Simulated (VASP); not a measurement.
BeSe, 16 atoms in the cell. The typed cell holds 16 atoms: a = 7.300 Å, b = 7.300 Å, c = 7.300 Å, α = 60.00°, β = 60.00°, γ = 60.00°. The cell was built by a generator and needn't be a form met in nature.

| Property | Result |
| --- | --- |
| Program | VASP 6.6.1 |
| Task | single point |
| Functional | PBE |
| Potentials or basis | VASP PAW PBE potentials, release 64 (Be, Se) |
| Cutoff | 520 eV |
| k mesh | 2 × 2 × 2 |
| Occupations | fermi-dirac, width 0.052 eV |
| Spin | no spin polarisation |
| Dipole correction | no |
| Further INCAR settings | LREAL = Auto; ALGO = Fast; EDIFF = 1e-06; NBANDS = 46 |

Potentials or basis: VASP PAW PBE potentials, release 64 (Be, Se).

Launch:

```sh
$ cat potpaw_PBE.64/Be/POTCAR potpaw_PBE.64/Se/POTCAR > POTCAR
$ mpirun -np 1 vasp_std > vasp.out
```

Hardware: 1 thread of Intel(R) Xeon(R) Platinum 8559C (Emerald Rapids), with other jobs on the host.

Q: How long does it take, and how much memory?

A: Wall time 2.4 min on 1 thread of Intel(R) Xeon(R) Platinum 8559C (Emerald Rapids), with other jobs on the host, peak memory 0.4 GiB. Counts: scf iterations 14, k points 8.
